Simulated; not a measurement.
Run, TiTe

Input file of the program:

```yaml
crystal:
  lattice:
    - [0.0, 2.98465745, 2.98465745]
    - [2.98465745, 0.0, 2.98465745]
    - [2.98465745, 2.98465745, 0.0]
  atoms:
    - { symbol: Ti, position: [0.0, 0.0, 0.0], spin: 2.0 }
    - { symbol: Te, position: [0.5, 0.5, 0.5] }
  symmetry: { detect: false, time_reversal: true }
kpoints:
  mp_grid: { grid: [7, 7, 7], shift: [0, 0, 0] }
  band_path:
    path:
      - [0.0, 0.0, 0.0]
      - [0.5, 0.0, 0.5]
      - [0.625, 0.25, 0.625]
      - [0.375, 0.375, 0.75]
      - [0.0, 0.0, 0.0]
      - [0.5, 0.5, 0.5]
      - [0.5, 0.25, 0.75]
      - [0.5, 0.0, 0.5]
    npoints: 8
magnetization:
  spin_polarized: true
scf:
  occupations: { method: gaussian, width: 0.0868 }
  lower_state_search: "off"
  max_iter: 200
hamiltonian:
  pseudopotentials: { kind: paw }
  xc: pbe
  hubbard:
    projectors: all-electron-ortho-atomic
    sites: [{ species: Ti, l: d, u_eff: 4.7 }]
basis:
  ecutwfc: 420
  fft_grid_basis: typed
output:
  forces: true
  stress: true
  eigenvalues: true
  bader: true
  populations: true
  elf: true
  write_potential: true
  volumetric_format: npy
  dos:
    e_range: [-12, 8]
    de: 0.05
    projected: { site_lists: { Te: [Te], Ti: [Ti] } }
checkpoint:
  read: saved_state
```

The run starts from an earlier solution of this cell. Magnetic state (reached from a saved solution, and it need not be the lowest): Ti1 up.

Output (shortened):

```
SCF iter   1: F=—  Δρ=5.42e-3  dr2=1.02e-3  dr2_m=3.76e-3  M=2.000 μB ∫|m|=2.070 μB
SCF iter   2: F=—  Δρ=3.80e-3  dr2=5.07e-4  dr2_m=1.85e-3  M=2.000 μB ∫|m|=2.071 μB
SCF iter   3: F=—  Δρ=1.48e-3  dr2=1.08e-5  dr2_m=7.90e-4  M=2.000 μB ∫|m|=2.074 μB
SCF iter   4: F=—  Δρ=1.08e-4  dr2=9.99e-6  dr2_m=1.66e-6  M=2.000 μB ∫|m|=2.075 μB
SCF iter   5: F=—  Δρ=7.57e-5  dr2=5.13e-6  dr2_m=8.42e-7  M=2.000 μB ∫|m|=2.075 μB
SCF iter   6: F=—  Δρ=4.91e-5  dr2=2.06e-6  dr2_m=4.17e-7  M=2.000 μB ∫|m|=2.075 μB
SCF iter   7: F=—  Δρ=1.01e-5  dr2=1.33e-7  dr2_m=8.06e-9  M=2.000 μB ∫|m|=2.075 μB
SCF iter   8: F=-9478.3167 eV  Δρ=6.83e-6  dr2=3.71e-8  dr2_m=4.26e-9  M=2.000 μB ∫|m|=2.075 μB
Magnetization: 2.0000 μB (15.0000 up, 13.0000 down)
Absolute magnetization: 2.0740 μB (∫|ρ↑−ρ↓|, with the PAW one-centre terms)
Spin contamination: 0.0080 ħ² per cell (⟨S²⟩ above its minimum at these occupations)
Per-site moments (μB) at R_I (Å): [(1.7402, 1.2312), (-0.0324, 1.2312)]
Free energy (F): -9478.3167 eV
Harris-Foulkes:  -9478.3167 eV  (|F-HF|=2.26e-8)
Internal energy: -9478.3167 eV  (E = F + TS)
E sigma→0 (E₀):  -9478.3167 eV
Fermi energy:    10.5626 eV
--- Per-component energies (eV) ---
  E_band       = -436.4527
  E_kinetic    = 452.1844
  E_local      = -2160.7151  (includes V_loc(G=0)·N_el)
  E_nonlocal   = -296.2747
  E_hartree    = 1175.9336
  E_xc         = -221.1101
  E_vxc        = -225.1667  (∫ρ·V_xc dr)
  E_hubbard    = 1.3282  (on-site DFT+U / exact-exchange correction)
  E_vhub       = -3.4180  (the Hubbard potential's part of the band-sum identity)
  E_paw        = -5712.9530  (= ΣΔE_a)
  E_vpaw       = -554.9260  (= ΣTr[D̂ρ^β])
  E_aug_tail   =  0.0000  (compensation charges beyond the density's cutoff)
  E_ewald      = -2716.7099
  E_smearing   =  0.0000  (= −TS)
--- Stress (GPa, compression-positive) ---
        3.8815       0.2364      -0.2361
        0.2364       3.8813       0.2363
       -0.2361       0.2363       3.8817
  P = ⅓ Tr σ = 3.8815 GPa (38.815 kbar)
--- Bader charges: 2 sites ---
  site symbol  charge [e]  shift [e]    m [muB]
     0     Ti      1.3039     0.0038     1.8544
     1     Te     -1.3039     0.0038     0.1456
```

Origin: a known structure type with other elements, at an estimated volume, so it need not be a known compound.

The run behind this (2 atoms in its input) took 38 s on one thread (processor not recorded). The program was a development build.
